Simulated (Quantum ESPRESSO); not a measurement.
Crystal: TiCl2.

```
Ti Cl
1.0
     3.36206   -2.06101    0.00000
     3.36206    2.06101    0.00000
    -0.00331    0.00000    4.74120
Ti Cl
1 2
Direct
  0.00000 0.00000 0.00000
  0.68790 0.68790 0.28890
  0.31210 0.31210 0.71110
```

The cell comes from a database or a generator and needn't be the stable form of this composition.

Program: Quantum ESPRESSO 7.5. Alike in all runs: task single point; potentials or basis SPMS 1.0 PBE; spin collinear, ferromagnetic start; Ti d U = 5 eV; cell as given; k mesh 5 × 5 × 4; cutoff (eV) 952; smearing gaussian 0.05 eV.

Problem. Order these runs on this cell by their band gap on the k mesh, lowest first.
A. level RPBE+U
B. level PW91+U
C. level LDA+U; form of the LDA correlation PZ81
D. level PBEsol+U

Solution. C (2.86 eV), D (3.13 eV), B (3.41 eV), A (3.63 eV).

Caveats: an odd mesh through Γ misses points on the zone boundary, where band edges often lie.

Runs at the PBE level aren't shown here.

Wall time of the runs with 3 atoms in the input: PW91+U single point, 86 s; RPBE+U single point, 90 s; PBEsol+U single point, 99 s; LDA+U single point, 1.9 min. They ran on 2 MPI ranks of Arm Neoverse V1. This isn't a like-for-like benchmark. The hosts were shared with other jobs, which can slow a run.
